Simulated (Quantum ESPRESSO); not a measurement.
# BeHg (P-3m1) in Quantum ESPRESSO: reference runs

Aim: a first look at BeHg with PBE, on the cell as given.

Everything below comes from runs of Quantum ESPRESSO 7.5. Logs are shortened: lines on timing, memory, paths and dates and some standing lists are left out, and cuts for length are marked.

### 1 Starting point

It takes space group P-3m1 (No. 164, trigonal). The conventional cell has a = 4.144 Å, b = 4.144 Å, c = 6.146 Å, α = 90.00°, β = 90.00°, γ = 120.00°. Be (site symmetry 3m) has 1 Hg at 1.60 Å as nearest neighbours. Hg (site symmetry 3m) is surrounded by 1 Be at 1.60 Å.

The cell was built by a generator and needn't be a form met in nature.

### 2 Single point, PBE

Contents of pw.in:

```
&CONTROL
  calculation = 'scf'
  prefix = 'pwscf'
  outdir = './tmp'
  pseudo_dir = './pseudo'
  tprnfor = .true.
  tstress = .true.
  disk_io = 'nowf'
/
&SYSTEM
  ibrav = 0
  nat = 4
  ntyp = 2
  ecutwfc = 60
  ecutrho = 440
  nbnd = 33
  occupations = 'smearing'
  smearing = 'fd'
  degauss = 0.00367493
/
&ELECTRONS
  conv_thr = 8d-10
  electron_maxstep = 120
  mixing_beta = 0.5
/
ATOMIC_SPECIES
Be     9.0122 be_pbe_v1.4.uspp.F.UPF
Hg   200.5920 Hg_ONCV_PBE-1.0.oncvpsp.upf
CELL_PARAMETERS angstrom
   4.1442838100    0.0000000000    0.0000000000
  -2.0721419100    3.5890550600    0.0000000000
   0.0000000000    0.0000000000    6.1459534100
ATOMIC_POSITIONS crystal
Be     0.6666666700    0.3333333300    0.6771273000
Be     0.3333333300    0.6666666700    0.3228727000
Hg     0.6666666700    0.3333333300    0.9371918400
Hg     0.3333333300    0.6666666700    0.0628081600
K_POINTS automatic
8 8 5 0 0 0
```

Potentials or basis: SSSP 1.3 efficiency PBE.

Launch:

```console
> OMP_NUM_THREADS=1 pw.x -in pw.in > pw.out
```

pw.out:

```text
This program is part of the open-source Quantum ESPRESSO suite
     for quantum simulation of materials; please cite
[... 9 lines left out ...]
     --------------------
     sticks:   dense  smooth     PW     G-vecs:    dense   smooth      PW
     Sum        1867    1027    295                96119    38835    6001

     Using Slab Decomposition

     bravais-lattice index     =            0
     lattice parameter (alat)  =       7.8316  a.u.
     unit-cell volume          =     616.9010 (a.u.)^3
     number of atoms/cell      =            4
     number of atomic types    =            2
     number of electrons       =        48.00
     number of Kohn-Sham states=           33
     kinetic-energy cutoff     =      60.0000  Ry
     charge density cutoff     =     440.0000  Ry
     scf convergence threshold =      8.0E-10
     mixing beta               =       0.5000
     number of iterations used =            8  plain     mixing
     Exchange-correlation= PBE
                           (   1   4   3   4   0   0   0)

     celldm(1)=   7.831561  celldm(2)=   0.000000  celldm(3)=   0.000000
     celldm(4)=   0.000000  celldm(5)=   0.000000  celldm(6)=   0.000000

     crystal axes: (cart. coord. in units of alat)
               a(1) = (   1.000000   0.000000   0.000000 )
               a(2) = (  -0.500000   0.866025   0.000000 )
               a(3) = (   0.000000   0.000000   1.482995 )

     reciprocal axes: (cart. coord. in units 2 pi/alat)
               b(1) = (  1.000000  0.577350 -0.000000 )
               b(2) = (  0.000000  1.154701  0.000000 )
               b(3) = (  0.000000 -0.000000  0.674311 )

     PseudoPot. # 1 for Be read from file:
     be_pbe_v1.4.uspp.F.UPF
     Pseudo is Ultrasoft, Zval =  4.0
     Generated by new atomic code, or converted to UPF format
     Using radial grid of  769 points,  6 beta functions with:
                l(1) =   0
                l(2) =   0
                l(3) =   0
                l(4) =   1
                l(5) =   1
                l(6) =   2
     Q(r) pseudized with 10 coefficients,  rinner =    1.000   1.000   1.000
                                                       1.000   1.000

     PseudoPot. # 2 for Hg read from file:
     Hg_ONCV_PBE-1.0.oncvpsp.upf
     Pseudo is Norm-conserving, Zval = 20.0
     Generated using ONCVPSP code by D. R. Hamann
     Using radial grid of 1262 points,  8 beta functions with:
                l(1) =   0
                l(2) =   0
                l(3) =   1
                l(4) =   1
                l(5) =   2
                l(6) =   2
                l(7) =   3
                l(8) =   3

     atomic species   valence    mass     pseudopotential
     Be                4.00     9.01220     Be( 1.00)
     Hg               20.00   200.59200     Hg( 1.00)

     12 Sym. Ops., with inversion, found

   Cartesian axes

     site n.     atom                  positions (alat units)
         1        Be     tau(   1) = (   0.5000000   0.2886751   1.0041766  )
         2        Be     tau(   2) = (  -0.0000000   0.5773503   0.4788187  )
         3        Hg     tau(   3) = (   0.5000000   0.2886751   1.3898511  )
         4        Hg     tau(   4) = (  -0.0000000   0.5773503   0.0931442  )

     number of k points=    40  Fermi-Dirac smearing, width (Ry)=  0.0037
                       cart. coord. in units 2pi/alat
        k(    1) = (   0.0000000   0.0000000   0.0000000), wk =   0.0062500
        k(    2) = (   0.0000000   0.0000000   0.1348622), wk =   0.0125000
        k(    3) = (   0.0000000   0.0000000   0.2697244), wk =   0.0125000
        k(    4) = (   0.0000000   0.1443376   0.0000000), wk =   0.0375000
        k(    5) = (   0.0000000   0.1443376   0.1348622), wk =   0.0375000
        k(    6) = (   0.0000000   0.1443376   0.2697244), wk =   0.0375000
[... 32 lines left out ...]
        k(   39) = (  -0.1250000   0.5051815  -0.1348622), wk =   0.0750000
        k(   40) = (  -0.1250000   0.5051815  -0.2697244), wk =   0.0750000

     Dense  grid:    96119 G-vectors     FFT dimensions: (  54,  54,  80)

     Smooth grid:    38835 G-vectors     FFT dimensions: (  40,  40,  60)

     Initial potential from superposition of free atoms

     starting charge      47.9995, renormalised to      48.0000
     Starting wfcs are   30 randomized atomic wfcs +    3 random wfcs

     Self-consistent Calculation

     iteration #  1     ecut=    60.00 Ry     beta= 0.50
     Davidson diagonalization with overlap
     ethr =  1.00E-02,  avg # of iterations =  5.8

     total energy              =    -675.50549305 Ry
     estimated scf accuracy    <       0.56096783 Ry

     iteration #  2     ecut=    60.00 Ry     beta= 0.50
     Davidson diagonalization with overlap
     ethr =  1.17E-03,  avg # of iterations =  3.0

     total energy              =    -675.63048025 Ry
     estimated scf accuracy    <       0.57478703 Ry

     iteration #  3     ecut=    60.00 Ry     beta= 0.50
     Davidson diagonalization with overlap
     ethr =  1.17E-03,  avg # of iterations =  1.7
[... 36 lines left out ...]
     total energy              =    -675.72894548 Ry
     estimated scf accuracy    <       0.00000002 Ry

     iteration #  9     ecut=    60.00 Ry     beta= 0.50
     Davidson diagonalization with overlap
     ethr =  4.30E-11,  avg # of iterations =  2.4

     total energy              =    -675.72894548 Ry
     estimated scf accuracy    <          1.7E-09 Ry

     iteration # 10     ecut=    60.00 Ry     beta= 0.50
     Davidson diagonalization with overlap
     ethr =  3.62E-12,  avg # of iterations =  3.0

     End of self-consistent calculation

          k = 0.0000 0.0000 0.0000 (  4853 PWs)   bands (ev):

  -109.0606-109.0302 -93.6324 -93.6323 -57.8991 -57.8905 -57.3847 -57.3847
   -57.1534 -57.1534  -2.2463  -2.1335  -2.1335  -2.1183  -2.0025  -2.0025
    -1.5005   0.0701   0.0701   0.1460   0.1460   4.5722   5.7003  10.4259
    10.4259  12.9825  12.9825  13.8340  13.9885  14.7986  16.0844  16.1656
    16.1656

          k = 0.0000 0.0000 0.1349 (  4883 PWs)   bands (ev):

  -109.0606-109.0302 -93.6324 -93.6323 -57.8991 -57.8905 -57.3847 -57.3847
   -57.1534 -57.1534  -2.2467  -2.1335  -2.1335  -2.1185  -2.0042  -2.0042
    -1.4774   0.0697   0.0697   0.1482   0.1482   3.9471   6.6708  10.5532
    10.5532  12.7293  12.7293  12.8496  14.0143  15.5178  16.1294  16.1966
    16.1966

          k = 0.0000 0.0000 0.2697 (  4852 PWs)   bands (ev):
[... 65 lines left out ...]
  -109.0529-109.0380 -93.6323 -93.6323 -57.9013 -57.8982 -57.3994 -57.3316
   -57.1970 -57.1386  -2.5924  -2.4652  -2.1870  -1.8684  -1.7070  -1.3021
    -1.1874  -0.5584  -0.5255   0.8939   1.6099   4.5127   6.1614   8.3743
     8.6497   8.9858  11.5467  12.4333  13.1061  14.0872  15.1149  15.2901
    16.8282

          k = 0.0000 0.4330 0.2697 (  4836 PWs)   bands (ev):

  -109.0529-109.0380 -93.6323 -93.6323 -57.9013 -57.8982 -57.3994 -57.3316
   -57.1970 -57.1386  -2.5947  -2.4651  -2.1868  -1.8688  -1.7120  -1.3038
    -1.1903  -0.5551  -0.5162   0.8934   1.6571   4.4788   5.7427   8.3426
     8.9113   9.8075  11.5442  12.3493  12.9870  13.6174  14.6874  15.7727
    16.4442

          k = 0.0000-0.5774 0.0000 (  4842 PWs)   bands (ev):

  -109.0505-109.0404 -93.6323 -93.6323 -57.9015 -57.8997 -57.4017 -57.3187
   -57.2083 -57.1362  -2.5992  -2.4958  -2.1506  -1.8726  -1.7184  -1.3560
    -1.0496  -0.5975  -0.5673   0.9827   2.6809   3.1758   7.4059   7.7803
     8.2647   8.9840   9.6313  13.0367  13.4413  13.9223  14.5758  14.9270
    17.3981

          k = 0.0000-0.5774 0.1349 (  4830 PWs)   bands (ev):

  -109.0505-109.0404 -93.6323 -93.6323 -57.9015 -57.8997 -57.4017 -57.3187
   -57.2083 -57.1362  -2.6008  -2.4957  -2.1502  -1.8725  -1.7220  -1.3587
    -1.0518  -0.5952  -0.5632   0.9821   2.7082   3.2314   6.5848   8.1174
     8.3898   8.9409  10.7622  12.3142  13.1056  13.8181  15.1898  15.1937
    16.5790

          k = 0.0000-0.5774 0.2697 (  4840 PWs)   bands (ev):

  -109.0505-109.0404 -93.6323 -93.6323 -57.9015 -57.8997 -57.4017 -57.3187
   -57.2083 -57.1362  -2.6034  -2.4955  -2.1496  -1.8724  -1.7277  -1.3631
    -1.0555  -0.5915  -0.5566   0.9812   2.7568   3.3262   6.0440   7.4979
     8.6399  10.2343  11.4299  12.1872  12.6904  13.4035  14.7653  15.2870
    16.3664

          k = 0.1250 0.2165 0.0000 (  4845 PWs)   bands (ev):

  -109.0576-109.0332 -93.6324 -93.6323 -57.9002 -57.8940 -57.3923 -57.3621
   -57.1715 -57.1457  -2.4537  -2.4355  -2.1667  -2.0028  -1.6574  -1.6248
    -1.2817  -0.4029  -0.3587   0.6095   0.6382   5.0523   6.1844   8.2027
     9.1198  12.0693  12.1046  13.1071  14.0992  14.4512  14.4655  16.4977
    16.5137

          k = 0.1250 0.2165 0.1349 (  4848 PWs)   bands (ev):

  -109.0576-109.0332 -93.6324 -93.6323 -57.9002 -57.8940 -57.3923 -57.3621
   -57.1715 -57.1457  -2.4545  -2.4361  -2.1665  -2.0044  -1.6587  -1.6249
    -1.2690  -0.4048  -0.3540   0.6197   0.6391   4.5076   6.8713   8.5109
     9.2511  11.0438  12.3771  13.0979  13.7580  14.3985  15.1416  16.1843
    16.8096
[... 139 lines left out ...]
  -109.0529-109.0380 -93.6323 -93.6323 -57.9013 -57.8982 -57.3994 -57.3316
   -57.1970 -57.1386  -2.5924  -2.4655  -2.1850  -1.8684  -1.7108  -1.3093
    -1.1878  -0.5549  -0.5122   0.8910   1.6092   4.4983   6.1290   8.3516
     8.6679   9.1707  11.3878  12.3825  13.3739  13.6776  15.2741  15.3723
    16.5471

          k = 0.0000 0.4330-0.2697 (  4836 PWs)   bands (ev):

  -109.0529-109.0380 -93.6323 -93.6323 -57.9013 -57.8982 -57.3994 -57.3316
   -57.1970 -57.1386  -2.5947  -2.4653  -2.1855  -1.8688  -1.7143  -1.3081
    -1.1906  -0.5529  -0.5080   0.8916   1.6564   4.4718   5.7259   8.3487
     8.9265   9.9154  11.5161  12.3871  12.6541  13.6920  15.0228  15.5127
    16.4058

          k =-0.1250 0.3608-0.1349 (  4845 PWs)   bands (ev):

  -109.0542-109.0367 -93.6324 -93.6323 -57.9011 -57.8972 -57.3994 -57.3367
   -57.1930 -57.1386  -2.5571  -2.4837  -2.2153  -1.9116  -1.5772  -1.3360
    -1.2465  -0.6096  -0.4630   0.9071   1.1944   4.8575   6.2839   8.1601
     8.3990   9.7882  11.7931  12.1021  13.8767  14.0882  14.6067  16.4511
    17.0687

          k =-0.1250 0.3608-0.2697 (  4835 PWs)   bands (ev):

  -109.0542-109.0367 -93.6323 -93.6323 -57.9011 -57.8972 -57.3994 -57.3367
   -57.1930 -57.1386  -2.5589  -2.4843  -2.2151  -1.9150  -1.5788  -1.3356
    -1.2422  -0.6135  -0.4557   0.9095   1.2336   4.5697   6.1914   8.4498
     9.0916   9.8338  10.9380  12.5153  13.3239  14.1841  15.3353  16.1936
    16.6635

          k =-0.1250 0.5052-0.1349 (  4838 PWs)   bands (ev):

  -109.0505-109.0404 -93.6323 -93.6323 -57.9015 -57.8996 -57.4042 -57.3126
   -57.2144 -57.1338  -2.5898  -2.5090  -2.2522  -1.7904  -1.6399  -1.3111
    -1.0912  -0.6744  -0.5925   1.0898   2.2596   3.8243   6.5227   7.6889
     8.3874   9.1068  10.9769  11.4900  13.8334  14.1914  14.3093  16.0786
    16.9582

          k =-0.1250 0.5052-0.2697 (  4840 PWs)   bands (ev):

  -109.0505-109.0404 -93.6323 -93.6323 -57.9015 -57.8996 -57.4042 -57.3126
   -57.2144 -57.1338  -2.5919  -2.5091  -2.2516  -1.7951  -1.6413  -1.3134
    -1.0934  -0.6741  -0.5874   1.0906   2.3146   3.9010   6.0181   7.7452
     7.9763  10.4309  10.6251  12.4170  13.0177  13.7893  15.0685  15.7349
    16.4430

     the Fermi energy is     8.3486 ev

!    total energy              =    -675.72894548 Ry
     estimated scf accuracy    <          7.4E-11 Ry
     smearing contrib. (-TS)   =      -0.00168417 Ry
     internal energy E=F+TS    =    -675.72726131 Ry

     The total energy is F=E-TS. E is the sum of the following terms:
     one-electron contribution =    -629.63807337 Ry
     hartree contribution      =     302.66687155 Ry
     xc contribution           =     -65.20783042 Ry
     ewald contribution        =    -283.54822907 Ry

     convergence has been achieved in  10 iterations

     Forces acting on atoms (cartesian axes, Ry/au):

     atom    1 type  1   force =     0.00000000    0.00000000   -0.71869532
     atom    2 type  1   force =    -0.00000000   -0.00000000    0.71869532
     atom    3 type  2   force =    -0.00000000   -0.00000000    0.57652368
     atom    4 type  2   force =     0.00000000    0.00000000   -0.57652368

     Total force =     1.302998     Total SCF correction =     0.000009

     Computing stress (Cartesian axis) and pressure

          total   stress  (Ry/bohr**3)                   (kbar)     P=      432.83
   0.00107911   0.00000000  -0.00000000          158.74        0.00       -0.00
   0.00000000   0.00107911  -0.00000000            0.00      158.74       -0.00
   0.00000000   0.00000000   0.00666872            0.00        0.00      981.00

=------------------------------------------------------------------------------=
   JOB DONE.
=------------------------------------------------------------------------------=
```

Wall time 54 s (1 thread of AMD EPYC 9R45 (Zen 5), shared host); peak memory 0.4 GiB.

Results:

* Free energy: -9193.7607 eV
* Pressure: 43.3 GPa
* Largest force: 18.478 eV/Å
* Band gap on the k mesh: none (metal or under the smearing width)

Forces on the atoms (eV/Å):
```
Be    0.000   0.000 -18.478
Be    0.000   0.000  18.478
Hg    0.000   0.000  14.823
Hg    0.000   0.000 -14.823
```

Levels at points of the mesh, in eV from the Fermi level:
```
            k point  band 20  band 21  band 22  band 23  band 24  band 25  band 26  band 27  band 28  band 29
 (0.00, 0.00, 0.00)    -8.20    -8.20    -3.78    -2.65     2.08     2.08     4.63     4.63     5.49     5.64
(0.00, -0.50, 0.00)    -7.37    -5.67    -5.17    -0.94    -0.57    -0.08     0.64     1.28     4.69     5.09
```

Caveat: the pressure on the cell as given is tens of GPa; forces of over 1 eV/Å show positions far from the minimum, so gaps and moduli don't describe the material at rest.
